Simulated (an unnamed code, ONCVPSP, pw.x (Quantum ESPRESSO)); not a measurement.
**From atom to crystal: ONCV potential for silicon (Si)**

silicon (Si), optimised norm-conserving Vanderbilt (ONCV), made with ONCVPSP 4.0.1.1 (patched build) (PBE, scalar-relativistic). Core [Ne], reference 3s2 3p2. Waves: 3s: rc 1.80 bohr, ncon 3, nbas 7, qcut 3.3 1/bohr, 1 projector; 3p: rc 1.85 bohr, ncon 4, nbas 7, qcut 4.9 1/bohr, 1 projector; d scattering state at 0.09 Ha: rc 1.55 bohr, ncon 3, nbas 7, qcut 7 1/bohr, 2 projectors, debl 3.9 Ha. Local part: polynomial inside 1.30 bohr (lpopt 5, dvloc0 0 Ha). Core correction: none.

Atomic tests: cutoffs needed: 11 Ha and 40 Ha (the cutoffs (Ha) at which the residual kinetic energy of the hardest occupied pseudo-wave falls to 1 and 0.1 mHa per electron) The cutoffs count occupied waves only; projector 2 of the d channel, the hardest unoccupied one, needs 28 Ha at the loose tolerance.; ghost test: ghosts flagged at negative energy: s at -8.0 eV; no localised positive-energy state flagged; a true bound ghost makes a file unfit for plane-wave use; configuration tests: 4 of 4 tests not solved or not reliable.

Crystal test: diamond Si in pw.x 7.5, no spin, 8³ k-points, Fermi–Dirac smearing 0.01 Ry, cutoffs 95/380 Ry. The lattice is a test structure that the element need not adopt, and mesh and smearing are coarse.

pw.x input:

```
&control
  calculation='scf', prefix='x', pseudo_dir='./', outdir='./tmp', tstress=.true., disk_io='none'
/
&system
  ibrav=0, nat=2, ntyp=1, ecutwfc=95, ecutrho=380, nbnd=11,
  occupations='smearing', smearing='fd', degauss=0.01
/
&electrons
  conv_thr=1e-09, mixing_beta=0.4, electron_maxstep=70
/
ATOMIC_SPECIES
Si 1.0 Si.UPF
CELL_PARAMETERS angstrom
  0.00000000 2.73520428 2.73520428
  2.73520428 0.00000000 2.73520428
  2.73520428 2.73520428 0.00000000
ATOMIC_POSITIONS crystal
Si 0.0000 0.0000 0.0000
Si 0.2500 0.2500 0.2500
K_POINTS automatic
8 8 8 0 0 0
```

```bash
pw.x < Si.scf.in > Si.scf.out
```

Task: How does the run end?

Result: It converges; the pressure is 5.14 GPa against -0.05 GPa from all-electron LAPW. This is a poor potential for the solid. Note: ghosts flagged at negative energy: s at -8.0 eV; no localised positive-energy state flagged. A true bound ghost makes a file unfit for plane-wave use. Atomic configuration tests: 4 of 4 tests not solved or not reliable. The log shows:

```
     scf convergence threshold =      1.0E-09
     Exchange-correlation= PBE
     number of k points=    29  Fermi-Dirac smearing, width (Ry)=  0.0100
     iteration #  1     ecut=    95.00 Ry     beta= 0.40
     total energy              =     -15.54481573 Ry
     estimated scf accuracy    <       6.19648278 Ry
     iteration #  2     ecut=    95.00 Ry     beta= 0.40
     total energy              =     -16.01664704 Ry
     estimated scf accuracy    <       1.27301361 Ry
     iteration #  3     ecut=    95.00 Ry     beta= 0.40
     total energy              =     -15.89168444 Ry
     estimated scf accuracy    <       2.12017993 Ry
     iteration #  4     ecut=    95.00 Ry     beta= 0.40
     total energy              =     -16.22632353 Ry
     estimated scf accuracy    <       0.97404813 Ry
     [... 9 iterations left out ...]
     iteration # 14     ecut=    95.00 Ry     beta= 0.40
     total energy              =     -16.20123643 Ry
     estimated scf accuracy    <       0.00000004 Ry
     iteration # 15     ecut=    95.00 Ry     beta= 0.40
     total energy              =     -16.20123643 Ry
     estimated scf accuracy    <       0.00000002 Ry
     iteration # 16     ecut=    95.00 Ry     beta= 0.40
     total energy              =     -16.20123643 Ry
     estimated scf accuracy    <          4.1E-09 Ry
     iteration # 17     ecut=    95.00 Ry     beta= 0.40
     the Fermi energy is     4.7804 ev
!    total energy              =     -16.20123644 Ry
     estimated scf accuracy    <          8.2E-11 Ry
     smearing contrib. (-TS)   =      -0.02825942 Ry
     The total energy is F=E-TS. E is the sum of the following terms:
     one-electron contribution =       4.04003358 Ry
     hartree contribution      =       1.88362812 Ry
     xc contribution           =      -5.42178465 Ry
     ewald contribution        =     -16.67485408 Ry
     convergence has been achieved in  17 iterations
          total   stress  (Ry/bohr**3)                   (kbar)     P=       51.40
     Message from routine punch:
     Nothing written, as per user request (disk_io='none')
```

Run time: one of the runs behind this, made with ONCVPSP, needed 2.7 s of wall time on one thread of Arm Neoverse N1. The command was `oncvpsp.x < Si.dat > Si.out`. The machine was shared, so the time is rough.
